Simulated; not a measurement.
Ionic part of the dielectric constant of MgZnO₂, mode by mode

Theory: DFT PBE, scalar-relativistic, plane waves, PAW. Cutoff 420 eV, 12×12×12 k-points (Γ-centred), fixed occupations. No spin polarisation. Phonons by linear response, acoustic sum rule imposed.

Space group R3m (No. 160), trigonal, a = 3.269 Å, c = 15.895 Å. Mg is surrounded by 4 O at 1.99 Å; around Zn lie 4 O at 2.00–2.01 Å; O on its first site is surrounded by 3 Mg at 1.99 Å and 1 Zn at 2.00 Å; O on its second site is surrounded by 1 Mg at 1.99 Å and 3 Zn at 2.01 Å.

The cell was found from a structure generator's guess, not taken from experiment.

The primitive cell has V = 49.03 Å³ and ε∞,xx = 3.920. Each polar mode adds Δε = (4.92064×10⁷/V)·S/ν² along x, with S its oscillator strength in e²/amu, ν in cm⁻¹ and V in Å³.

Task: From these modes, find each Δε and ε0,xx.
```
ν (cm⁻¹)  S_xx (e²/amu)
  118.38        0.00109
  361.32         0.4037
  501.69         0.2947
```

Result:
```
ν (cm⁻¹)    Δε
  118.38  0.08
  361.32  3.10
  501.69  1.18
```

The sum is 4.36, so ε0,xx = 8.28; the run's tensor has 8.28.

Task: Where do the longitudinal modes lie for a wave vector along x?

Result: At 118.92, 425.09, 616.85 cm⁻¹. The Lyddane–Sachs–Teller product Π(ν_LO/ν_TO)² = 2.11 agrees with ε0/ε∞ = 2.11.

The PBE phonon run behind this took 19 min of wall time on one thread of Intel Xeon at 2.7 GHz, with a peak memory of 1.9 GiB. The command was `dft run input.yaml --threads 1 --pin off --max-ram 2560MiB --backend cpu --events-out ev --progress --plain --runs-dir out`. The host was shared, so the time is rough. The program was a development build.
